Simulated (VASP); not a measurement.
# AlGaN2 (an interface model) in VASP: notebook

One crystal, AlGaN2 (an interface model), is run at these levels: LDA; tasks: relaxation of cell and atoms, electrostatic potential.

Program: VASP 6.6.1. These are calculated values, not measurements. Logs are shortened: lines on timing, memory, paths and dates and some standing lists are left out, and cuts for length are marked.

### Step 1. The crystal as given

The cell holds a interface, 32 atoms: a = 3.138 Å, b = 4.437 Å, c = 25.110 Å, α = 90.00°, β = 90.00°, γ = 90.00°.

### Step 2. Relaxation of cell and atoms, LDA

Contents of INCAR:

```
SYSTEM = AlGaN2
PREC = Accurate ; ENCUT = 600
EDIFF = 1E-7 ; ISMEAR = 0
SIGMA = 0.05 ; LREAL = .FALSE.
LASPH = .TRUE. ; NELM = 100
ALGO = Normal ; ISIF = 3
LWAVE = .FALSE. ; LCHARG = .FALSE.
GGA = CA ; IBRION = 2
NSW = 40 ; EDIFFG = -0.02
LATTICE_CONSTRAINTS = .FALSE. .FALSE. .TRUE. ; KPAR = 8
```

Contents of KPOINTS:

```
regular mesh
0
G
  7 5 1
  0 0 0
```

Contents of POSCAR:

```
AlGaN2
1.0
    3.1377822191      0.0000000000      0.0000000000
    0.0000000000      4.4374941700      0.0000000000
    0.0000000000      0.0000000000     25.1103873197
Al N Ga
8 16 8
Direct
    0.0000000000      0.0000000000      0.0000000000
    0.5000000000      0.5000000000      0.0603469337
    0.0000000000      0.0000000000      0.1206938675
    0.5000000000      0.5000000000      0.1810408012
    0.0000000000      0.0000000000      0.2413877350
    0.5000000000      0.5000000000      0.3017346687
    0.0000000000      0.0000000000      0.3620816025
    0.5000000000      0.5000000000      0.4224285362
    0.0000000000      0.2500000000      0.0603469337
    0.5000000000      0.7500000000      0.0000000000
    0.0000000000      0.2500000000      0.1810408012
    0.5000000000      0.7500000000      0.1206938675
    0.0000000000      0.2500000000      0.3017346687
    0.5000000000      0.7500000000      0.2413877350
    0.0000000000      0.2500000000      0.4224285362
    0.5000000000      0.7500000000      0.3620816025
    0.0000000000      0.2500000000      0.5474285362
    0.5000000000      0.7500000000      0.4827754699
    0.0000000000      0.2500000000      0.6767346687
    0.5000000000      0.7500000000      0.6120816025
    0.0000000000      0.2500000000      0.8060408012
    0.5000000000      0.7500000000      0.7413877350
    0.0000000000      0.2500000000      0.9353469337
    0.5000000000      0.7500000000      0.8706938675
    0.0000000000      0.0000000000      0.4827754699
    0.5000000000      0.5000000000      0.5474285362
    0.0000000000      0.0000000000      0.6120816025
    0.5000000000      0.5000000000      0.6767346687
    0.0000000000      0.0000000000      0.7413877350
    0.5000000000      0.5000000000      0.8060408012
    0.0000000000      0.0000000000      0.8706938675
    0.5000000000      0.5000000000      0.9353469337
```

Potentials or basis: VASP PAW LDA potentials, release 64 (Al, N, Ga_d).

Started as:

```
$ cat potpaw_LDA.64/Al/POTCAR potpaw_LDA.64/N/POTCAR potpaw_LDA.64/Ga_d/POTCAR > POTCAR
$ mpirun -np 8 vasp_std > vasp.out
```

OUTCAR:

```text
SYSTEM = AlGaN2
   PREC = Accurate
   ENCUT = 600
   EDIFF = 1E-7
   ISMEAR = 0
   LREAL = .FALSE.
   LASPH = .TRUE.
   NELM = 100
   ISIF = 3
   GGA = CA
   IBRION = 2
   NSW = 40
   EDIFFG = -0.02

 ion  position               nearest neighbor table
   1  0.000  0.000  0.000-   9 1.88  10 1.92  10 1.92  23 1.97   3 3.03   2 3.11   2 3.11   2 3.11
                             2 3.11
   2  0.500  0.500  0.060-  10 1.88  12 1.88   9 1.92   9 1.92   4 3.03   1 3.11   1 3.11   1 3.11
                             1 3.11   3 3.11   3 3.11   3 3.11   3 3.11  32 3.14
   3  0.000  0.000  0.121-  11 1.88   9 1.88  12 1.92  12 1.92   1 3.03   5 3.03   4 3.11   4 3.11
                             4 3.11   4 3.11   2 3.11   2 3.11   2 3.11   2 3.11
   4  0.500  0.500  0.181-  12 1.88  14 1.88  11 1.92  11 1.92   2 3.03   6 3.03   3 3.11   3 3.11
                             3 3.11   3 3.11   5 3.11   5 3.11   5 3.11   5 3.11
   5  0.000  0.000  0.241-  13 1.88  11 1.88  14 1.92  14 1.92   7 3.03   3 3.03   6 3.11   6 3.11
                             6 3.11   6 3.11   4 3.11   4 3.11   4 3.11   4 3.11
   6  0.500  0.500  0.302-  14 1.88  16 1.88  13 1.92  13 1.92   4 3.03   8 3.03   5 3.11   5 3.11
                             5 3.11   5 3.11   7 3.11   7 3.11   7 3.11   7 3.11
   7  0.000  0.000  0.362-  15 1.88  13 1.88  16 1.92  16 1.92  25 3.03   5 3.03   8 3.11   8 3.11
                             8 3.11   8 3.11   6 3.11   6 3.11   6 3.11   6 3.11
   8  0.500  0.500  0.422-  18 1.88  16 1.88  15 1.92  15 1.92   6 3.03  25 3.11  25 3.11  25 3.11
                            25 3.11   7 3.11   7 3.11   7 3.11   7 3.11  26 3.14
   9  0.000  0.250  0.060-   1 1.88   3 1.88   2 1.92   2 1.92
  10  0.500  0.750  0.000-   2 1.88   1 1.92   1 1.92  32 1.97
  11  0.000  0.250  0.181-   3 1.88   5 1.88   4 1.92   4 1.92
  12  0.500  0.750  0.121-   4 1.88   2 1.88   3 1.92   3 1.92
  13  0.000  0.250  0.302-   5 1.88   7 1.88   6 1.92   6 1.92
  14  0.500  0.750  0.241-   6 1.88   4 1.88   5 1.92   5 1.92
[... 8 lines left out ...]
  23  0.000  0.250  0.935-  32 1.92  32 1.92  31 1.97   1 1.97
  24  0.500  0.750  0.871-  31 1.92  31 1.92  32 1.97  30 1.97
  25  0.000  0.000  0.483-  15 1.88  18 1.92  18 1.92  17 1.97   7 3.03   8 3.11   8 3.11   8 3.11
                             8 3.11
  26  0.500  0.500  0.547-  17 1.92  17 1.92  20 1.97  18 1.97   8 3.14
  27  0.000  0.000  0.612-  20 1.92  20 1.92  19 1.97  17 1.97
  28  0.500  0.500  0.677-  19 1.92  19 1.92  20 1.97  22 1.97
  29  0.000  0.000  0.741-  22 1.92  22 1.92  21 1.97  19 1.97
  30  0.500  0.500  0.806-  21 1.92  21 1.92  22 1.97  24 1.97
  31  0.000  0.000  0.871-  24 1.92  24 1.92  23 1.97  21 1.97
  32  0.500  0.500  0.935-  23 1.92  23 1.92  24 1.97  10 1.97   2 3.14

  LATTYP: Found a simple orthorhombic cell.
 ALAT       =     3.1377822191
 B/A-ratio  =     1.4142135624
 C/A-ratio  =     8.0025908640

  Lattice vectors:

 A1 = (   3.1377822191,   0.0000000000,   0.0000000000)
 A2 = (   0.0000000000,   4.4374941700,   0.0000000000)
 A3 = (   0.0000000000,   0.0000000000,  25.1103873197)

Analysis of symmetry for initial positions (statically):
=====================================================================
 Subroutine PRICEL returns:
 Original cell was already a primitive cell.

 Routine SETGRP: Setting up the symmetry group for a
 simple orthorhombic supercell.

 Subroutine GETGRP returns: Found  2 space group operations
 (whereof  2 operations were pure point group operations)
 out of a pool of  8 trial point group operations.

The static configuration has the point symmetry C_1h.

Analysis of symmetry for dynamics (positions and initial velocities):
=====================================================================
 Subroutine PRICEL returns:
 Original cell was already a primitive cell.

 Routine SETGRP: Setting up the symmetry group for a
 simple orthorhombic supercell.

 Subroutine GETGRP returns: Found  2 space group operations
 (whereof  2 operations were pure point group operations)
 out of a pool of  8 trial point group operations.

The dynamic configuration has the point symmetry C_1h.

 Subroutine INISYM returns: Found  2 space group operations
 (whereof  2 operations are pure point group operations),
 and found     1 'primitive' translations

----------------------------------------------------------------------------------------

                                     Primitive cell

  volume of cell :     349.6343

  direct lattice vectors                    reciprocal lattice vectors
     3.137782219  0.000000000  0.000000000     0.318696433  0.000000000  0.000000000
[... 112 lines left out ...]
  0.142857  0.400000  0.000000      4.000000
  0.285714  0.400000  0.000000      4.000000
  0.428571  0.400000  0.000000      4.000000
   k-points           NKPTS =     12   k-points in BZ     NKDIM =     12   number of bands    NBANDS=    124
[... 17 lines left out ...]
   EDIFF  = 0.1E-06   stopping-criterion for ELM
   LREAL  =      F    real-space projection
   EDIFFG = -.2E-01   stopping-criterion for IOM
   NSW    =     40    number of steps for IOM
   IBRION =      2    ionic relax: 0-MD 1-quasi-New 2-CG
   NFREE  =      1    steps in history (QN), initial steepest desc. (CG)
   ISIF   =      3    stress and relaxation
   ISYM   =      2    0-nonsym 1-usesym 2-fastsym
   POTIM  = 0.5000    time-step for ionic-motion
   TEBEG  =    0.0;   TEEND  =   0.0 temperature during run
   PSTRESS=    0.0 pullay stress
   NELECT =     208.0000    total number of electrons
   NUPDOWN=      -1.0000    fix difference up-down
   EMIN   =  10.00;   EMAX   =-10.00  energy-range for DOS
   EFERMI =   0.00;   METHOD = LEGACY
   ISMEAR =     0;   SIGMA  =   0.05  broadening in eV -4-tet -1-fermi 0-gaus
   EFERMI_NEDOS =   21; number of points for ismear=-14 and -15
   IALGO  =     38    algorithm
   IMIX   =      4    mixing-type and parameters
     AMIX     =   0.40;   BMIX     =  1.00
     AMIX_MAG =   1.60;   BMIX_MAG =  1.00
  volume/ion in A,a.u.               =      10.93        73.73
  Fermi-wavevector in a.u.,A,eV,Ry     =   1.376865  2.601897 25.793333  1.895756
  Thomas-Fermi vector in A             =   2.502070
   LORBIT       =      0    0 simple, 1 ext, 2 COOP (PROOUT), +10 PAW based schemes
   GGA     = CA    functional components
   LHFCALC =     F    Hartree Fock is set to
   AEXX    =    0.0000 exact exchange contribution
   IVDW    =     0    specifies the selected vdW correction
   LEPSILON=     F    determine dielectric tensor
   LRPA    =     F    only Hartree local field effects (RPA)
 conjugate gradient relaxation of ions
 non-spin polarized calculation
 Gauss-broadening in eV      SIGMA  =   0.05
  energy-cutoff  :      600.00
  volume of cell :      349.63
 maximum number of plane-waves:     11705
 NGX is ok and might be reduce to    28
   NGX = 13   NGY = 17   NGZ =101

--------------------------------------- Ionic step        1  -------------------------------------------

 number of electron     207.9999989 magnetization

 Free energy of the ion-electron system (eV)
  ---------------------------------------------------
  ext. energy  EPLUGINS =         0.00000000
  ---------------------------------------------------
  free energy    TOTEN  =      -242.10541412 eV

  energy without entropy =     -242.10541412  energy(sigma->0) =     -242.10541412

------------------------ aborting loop because EDIFF is reached ----------------------------------------

  FORCE on cell =-STRESS in cart. coord.  units (eV):
  Direction    XX          YY          ZZ          XY          YZ          ZX
  --------------------------------------------------------------------------------------
  -------------------------------------------------------------------------------------
  Total       -9.4247690     -9.2210710     -8.4691235      0.0000000     -0.2447797      0.0000000
  in kB      -43.1884176    -42.2549841    -38.8092314      0.0000000     -1.1216877      0.0000000
  external PRESSURE =     -41.4175444 kB  Pullay stress =       0.0000000 kB
[... 179 lines left out ...]
  FREE ENERGIE OF THE ION-ELECTRON SYSTEM (eV)
  ---------------------------------------------------
  free  energy   TOTEN  =      -242.2882148173 eV

  energy  without entropy=     -242.2882148173  energy(sigma->0) =     -242.28821482

[... ionic steps 4 to 15 ...]

--------------------------------------- Ionic step       16  -------------------------------------------

 number of electron     207.9999974 magnetization

------------------------ aborting loop because EDIFF is reached ----------------------------------------
[... 127 lines left out ...]
--------------------------------------- Ionic step       18  -------------------------------------------

 number of electron     207.9999973 magnetization

 Free energy of the ion-electron system (eV)
  ---------------------------------------------------
  ext. energy  EPLUGINS =         0.00000000
  ---------------------------------------------------
  free energy    TOTEN  =      -242.36952172 eV

  energy without entropy =     -242.36952172  energy(sigma->0) =     -242.36952172

 E-fermi :   6.1415     XC(G=0): -11.7697

 val. band max:        5.8933663768   @ k =   0.0000   0.0000   0.0000
 cond. band min:       8.2619426532   @ k =   0.0000   0.0000   0.0000
 fundamental gap:      2.3685762765
 Fermi energy:         6.1414759654

 k-point     1 :       0.0000    0.0000    0.0000
  band No.  band energies     occupation
      1     -10.1437      2.00000
      2      -9.9311      2.00000
      3      -9.7083      2.00000
      4      -9.4601      2.00000
      5      -9.4573      2.00000
      6      -9.1682      2.00000
[... 1417 lines left out ...]
    115      11.9749      0.00000
    116      12.0993      0.00000
 [bands above 116 left out]

------------------------ aborting loop because EDIFF is reached ----------------------------------------

  FORCE on cell =-STRESS in cart. coord.  units (eV):
  Direction    XX          YY          ZZ          XY          YZ          ZX
  --------------------------------------------------------------------------------------
  -------------------------------------------------------------------------------------
  Total       -8.5938115     -6.1419888     -0.0110003      0.0000000      0.0022680      0.0000000
  in kB      -39.8230535    -28.4614978     -0.0509745      0.0000000      0.0105099      0.0000000
  external PRESSURE =     -22.7785086 kB  Pullay stress =       0.0000000 kB
[... 47 lines left out ...]
  FREE ENERGIE OF THE ION-ELECTRON SYSTEM (eV)
  ---------------------------------------------------
  free  energy   TOTEN  =      -242.3695217161 eV

  energy  without entropy=     -242.3695217161  energy(sigma->0) =     -242.36952172

 reached required accuracy - stopping structural energy minimisation
```

Run time: 52 min. Hardware: 8 MPI ranks of Intel Xeon Platinum 8488C (Sapphire Rapids), shared host; peak memory 0.77 GiB.

Results:

| Property | Result |
| --- | --- |
| Free energy | -242.3695 eV |
| Relaxed volume | 10.80 Å³/atom |
| Relaxed cell | a = 3.138 Å, b = 4.437 Å, c = 24.831 Å, α = 90.00°, β = 90.00°, γ = 90.00° |
| Space group after relaxing (to 0.05 Å) | Pmn2_1 (No. 31) |
| Energy gained by relaxing | 8.3 meV/atom |
| Ionic steps | 18 |
| Pressure after relaxing | -2.3 GPa |
| Largest force after relaxing | 0.018 eV/Å |
| Band gap on the k mesh | 2.37 eV, direct |

Forces on the atoms (eV/Å):
```
Al   0.000  0.006 -0.008
Al   0.000  0.001 -0.001
Al   0.000  0.003 -0.002
Al   0.000  0.010  0.004
Al   0.000  0.006  0.007
Al   0.000  0.003 -0.003
Al   0.000  0.002 -0.001
Al   0.000  0.004  0.002
N    0.000 -0.004  0.003
N    0.000 -0.001  0.000
N    0.000  0.005  0.004
N    0.000  0.008  0.001
N    0.000  0.009 -0.008
N    0.000  0.012  0.007
N    0.000 -0.011 -0.004
N    0.000  0.001 -0.007
N    0.000  0.004  0.011
N    0.000 -0.006 -0.003
N    0.000 -0.008  0.002
N    0.000 -0.008  0.009
N    0.000 -0.012  0.003
N    0.000 -0.015 -0.010
N    0.000 -0.008 -0.002
N    0.000  0.000 -0.002
Ga   0.000  0.006 -0.007
Ga   0.000 -0.001  0.002
Ga   0.000  0.002  0.001
Ga   0.000 -0.007 -0.001
Ga   0.000 -0.008 -0.005
Ga   0.000 -0.001  0.003
Ga   0.000  0.005  0.004
Ga   0.000  0.002  0.001
```

The path:
| step | energy change (eV) | largest force (eV/Å) | pressure (GPa) | volume (Å³) |
| --- | --- | --- | --- | --- |
| 1 | 0.0000 | 1.2016 | -4.14 | 349.63 |
| 2 | -0.1658 | 0.6360 | -1.97 | 345.17 |
| 3 | -0.1828 | 0.3944 | -2.53 | 346.20 |
| 4 | -0.2000 | 0.3544 | -2.32 | 345.73 |
| 5 | -0.2010 | 0.2695 | -2.36 | 345.82 |
| 6 | -0.2160 | 0.1544 | -2.31 | 345.72 |
| 7 | -0.2219 | 0.2446 | -2.24 | 345.60 |
| 8 | -0.2329 | 0.1633 | -2.18 | 345.52 |
| 9 | -0.2423 | 0.2565 | -2.05 | 345.35 |
| 10 | -0.2529 | 0.1332 | -2.23 | 345.65 |
| 11 | -0.2564 | 0.1300 | -2.39 | 345.93 |
| 12 | -0.2613 | 0.0818 | -2.42 | 346.00 |
| 13 | -0.2621 | 0.0844 | -2.45 | 346.04 |
| 14 | -0.2637 | 0.0278 | -2.28 | 345.76 |
| 15 | -0.2637 | 0.0292 | -2.27 | 345.73 |
| 16 | -0.2639 | 0.0209 | -2.26 | 345.72 |
| 17 | -0.2639 | 0.0232 | -2.26 | 345.72 |
| 18 | -0.2641 | 0.0180 | -2.28 | 345.75 |

Final structure:
```
Al N Ga
1.0
     3.13778    0.00000    0.00000
     0.00000    4.43749    0.00000
     0.00000    0.00000   24.83140
Al N Ga
8 16 8
Direct
  0.00000 0.99923 0.99579
  0.50000 0.49966 0.05701
  0.00000 0.99971 0.11815
  0.50000 0.49942 0.17950
  0.00000 0.99945 0.24073
  0.50000 0.49968 0.30213
  0.00000 0.99959 0.36329
  0.50000 0.49912 0.42451
  0.00000 0.25445 0.05683
  0.50000 0.75815 0.99655
  0.00000 0.25330 0.17944
  0.50000 0.75361 0.11826
  0.00000 0.25350 0.30203
  0.50000 0.75318 0.24079
  0.00000 0.25813 0.42376
  0.50000 0.75431 0.36347
  0.00000 0.24666 0.55079
  0.50000 0.74378 0.48630
  0.00000 0.24787 0.67827
  0.50000 0.74739 0.61442
  0.00000 0.24768 0.80582
  0.50000 0.74806 0.74201
  0.00000 0.24393 0.93400
  0.50000 0.74691 0.86946
  0.00000 0.99892 0.48695
  0.50000 0.49897 0.55064
  0.00000 0.99892 0.61454
  0.50000 0.49940 0.67824
  0.00000 0.99949 0.74205
  0.50000 0.49916 0.80572
  0.00000 0.99920 0.86961
  0.50000 0.49917 0.93334
```

Expect the measured gap to be larger: semilocal functionals such as LDA lack the derivative discontinuity.

### Step 3. Electrostatic potential, LDA

This run uses another cell than the first one, of 10.80 Å³/atom, 0.989 times its volume.

Contents of INCAR:

```
PREC = Accurate
ENCUT = 520
EDIFF = 1E-7
ISMEAR = 0
SIGMA = 0.05
LREAL = F
LASPH = T
NELM = 100
ALGO = Normal
ISIF = 2
LWAVE = F
LCHARG = T
GGA = CA
LVHAR = T
KPAR = 8
```

Contents of KPOINTS:

```
regular mesh
0
Gamma
  7 5 1
```

Contents of POSCAR:

```
AlGaN2                                  
1.0
    3.1377822191      0.0000000000      0.0000000000
    0.0000000000      4.4374941700      0.0000000000
    0.0000000000      0.0000000000     24.8314029514
  Al              N               Ga            
     8    16     8
Direct
     0.0000000000000000    0.9992269409493540    0.9957925598538288
     0.5000000000000000    0.4996631221521726    0.0570071752633020
     0.0000000000000000    0.9997127288886452    0.1181485392443726
     0.5000000000000000    0.4994192558663678    0.1794998875934262
     0.0000000000000000    0.9994527537069807    0.2407348736381213
     0.5000000000000000    0.4996839574403639    0.3021349930986608
     0.0000000000000000    0.9995854720959932    0.3632929833762997
     0.5000000000000000    0.4991240172032503    0.4245145395566706
     0.0000000000000000    0.2544548845835058    0.0568297121869828
     0.5000000000000000    0.7581473820249147    0.9965490601823739
     0.0000000000000000    0.2533001424953235    0.1794398207267351
     0.5000000000000000    0.7536130184591051    0.1182604027181839
     0.0000000000000000    0.2534960542995069    0.3020258359598760
     0.5000000000000000    0.7531801001560611    0.2407946377844440
     0.0000000000000000    0.2581265527362732    0.4237592629405488
     0.5000000000000000    0.7543084605940219    0.3634743100744718
     0.0000000000000000    0.2466568558394781    0.5507902183018584
     0.5000000000000000    0.7437803584053725    0.4862981824935200
     0.0000000000000000    0.2478688502457060    0.6782688850840534
     0.5000000000000000    0.7473899953051698    0.6144169551670170
     0.0000000000000000    0.2476814921335612    0.8058245632234189
     0.5000000000000000    0.7480556196959418    0.7420079671387130
     0.0000000000000000    0.2439308840044738    0.9339963244241450
     0.5000000000000000    0.7469059586032907    0.8694623809995295
     0.0000000000000000    0.9989243965434431    0.4869508749482183
     0.5000000000000000    0.4989717264264391    0.5506429842822899
     0.0000000000000000    0.9989181834502110    0.6145363468664163
     0.5000000000000000    0.4994005420378784    0.6782402918866901
     0.0000000000000000    0.9994926484170475    0.7420482367181492
     0.5000000000000000    0.4991576802220242    0.8057189970634751
     0.0000000000000000    0.9991997106567170    0.8696087821855019
     0.5000000000000000    0.4991702543614058    0.9333369340187307
```

Potentials or basis: VASP PAW LDA potentials, release 64 (Al, N, Ga_d).

Started as:

```
$ cat potpaw_LDA.64/Al/POTCAR potpaw_LDA.64/N/POTCAR potpaw_LDA.64/Ga_d/POTCAR > POTCAR
$ mpirun -np 8 vasp_std > vasp.out
```

Run time: 3.4 min. Hardware: 8 MPI ranks of Intel Xeon Platinum 8488C (Sapphire Rapids), shared host; peak memory 0.55 GiB.

Results (log left out):

| Property | Result |
| --- | --- |
| Free energy | -242.3576 eV |
| Pressure | -2.2 GPa |
| Largest force | 0.018 eV/Å |
| Band gap on the k mesh | 2.37 eV, direct |

Forces on the atoms (eV/Å):
```
Al   0.000  0.006 -0.008
Al   0.000  0.001 -0.002
Al   0.000  0.003 -0.003
Al   0.000  0.010  0.004
Al   0.000  0.006  0.007
Al   0.000  0.003 -0.003
Al   0.000  0.002 -0.001
Al   0.000  0.004  0.002
N    0.000 -0.004  0.003
N    0.000 -0.001  0.000
N    0.000  0.005  0.004
N    0.000  0.008  0.001
N    0.000  0.009 -0.008
N    0.000  0.012  0.007
N    0.000 -0.010 -0.004
N    0.000  0.001 -0.007
N    0.000  0.004  0.011
N    0.000 -0.006 -0.004
N    0.000 -0.008  0.002
N    0.000 -0.008  0.009
N    0.000 -0.012  0.003
N    0.000 -0.015 -0.010
N    0.000 -0.008 -0.002
N    0.000  0.000 -0.003
Ga   0.000  0.006 -0.007
Ga   0.000 -0.001  0.002
Ga   0.000  0.002  0.002
Ga   0.000 -0.007 -0.001
Ga   0.000 -0.008 -0.005
Ga   0.000 -0.001  0.003
Ga   0.000  0.005  0.005
Ga   0.000  0.002  0.001
```

Stress tensor (GPa, compression positive):
```
-3.88  0.00  0.00
 0.00 -2.75  0.00
 0.00  0.00  0.10
```

Levels at points of the mesh, in eV from the valence-band top:
```
           k point  band 101  band 102  band 103  band 104  band 105  band 106  band 107  band 108
(0.00, 0.00, 0.00)     -0.25     -0.14     -0.13      0.00      2.37      2.67      3.23      3.37
```
